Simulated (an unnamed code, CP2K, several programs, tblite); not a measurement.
Energy against volume for BiB₂P as one 4-atom ordering (R3m) on the zincblende lattice, at fixed shape and fractional coordinates, computed by several methods (PBE and r2SCAN, where shown, with plane waves in the unnamed code); the cell shown is that of r2SCAN. With free coordinates or axes held, a curve is too stiff, and on another method's shape its minimum isn't the method's own volume. It is trigonal, R3m (No. 160); conventional cell a = 3.545 Å, c = 17.534 Å, 15.90 Å³ an atom. P has 4 B at 1.92–2.13 Å; Bi has 4 B at 2.25–2.39 Å and 6 Bi at 3.54 Å; B has 3 P at 2.13 Å and 1 Bi at 2.39 Å; B has 1 P at 1.92 Å and 3 Bi at 2.25 Å. Spin-unpolarised throughout. Whether this structure exists isn't addressed. Energies count from each curve's lowest point; fits are third-order Birch-Murnaghan.

```cif
data_structure
_symmetry_space_group_name_H-M 'R3m:H'
_symmetry_Int_Tables_number 160
_cell_length_a 3.5446
_cell_length_b 3.5446
_cell_length_c 17.5337
_cell_angle_alpha 90.000
_cell_angle_beta 90.000
_cell_angle_gamma 120.000
_cell_volume 190.79
loop_
_atom_site_label
_atom_site_type_symbol
_atom_site_symmetry_multiplicity
_atom_site_Wyckoff_symbol
_atom_site_fract_x
_atom_site_fract_y
_atom_site_fract_z
_atom_site_occupancy
P1 P 3 a 0.66667 0.33333 0.33050 1
Bi1 Bi 3 a 0.33333 0.66667 0.16743 1
B1 B 3 a 0.33333 0.66667 0.03085 1
B2 B 3 a 0.66667 0.33333 0.22122 1
```

Q: PBE/DZVP (CP2K), on the shape of the cell shown, gives
```tsv
V (Å³/atom)	E (meV/atom)
13.991	127.47
14.945	35.31
15.899	0.00
16.853	6.47
17.807	43.52
```
What equilibrium volume and bulk modulus follow?

A: V₀ = 16.20 Å³ an atom and B₀ = 107 GPa.

Q: GFN1-xTB (tblite), on the shape of the cell shown, as a cluster of 108 atoms at the zone centre, gives
```csv
V (Å³/atom),E (meV/atom)
13.991,103.76
14.945,25.58
15.899,0.00
16.853,13.67
17.807,59.13
```
What equilibrium volume and bulk modulus follow?

A: V₀ = 16.00 Å³ an atom and B₀ = 109 GPa.

Q: PBE, on the shape of its own relaxed cell, gives

| V (Å³/atom) | E (meV/atom) |
| --- | --- |
| 15.117 | 21.88 |
| 15.599 | 5.19 |
| 16.082 | 0.00 |
| 16.564 | 4.63 |
| 17.047 | 17.57 |

What equilibrium volume and bulk modulus follow?

A: V₀ = 16.08 Å³ an atom and B₀ = 108 GPa.

Q: GFN2-xTB (tblite), on the shape of the cell shown, as a cluster of 108 atoms at the zone centre, gives
```csv
V (Å³/atom),E (meV/atom)
13.991,87.45
14.945,14.96
15.899,0.00
16.853,25.65
17.807,79.21
```
What equilibrium volume and bulk modulus follow?

A: V₀ = 15.72 Å³ an atom and B₀ = 118 GPa.

r2SCAN, on the shape of its own relaxed cell:
```csv
V (Å³/atom),E (meV/atom)
14.945,22.96
15.422,5.43
15.899,0.00
16.376,4.92
16.853,18.67
```
V₀ = 15.90 Å³ an atom and B₀ = 116 GPa.

Wall times, where recorded: PBE single point in the unnamed code (5 runs, 4 atoms), 3.1 to 4 s each on 2 threads; r2SCAN single point in the unnamed code (5 runs, 4 atoms), 8.4 to 9.4 s each on 2 threads. They ran on Arm Neoverse V2. The hosts were shared, and the unnamed code was a development build.
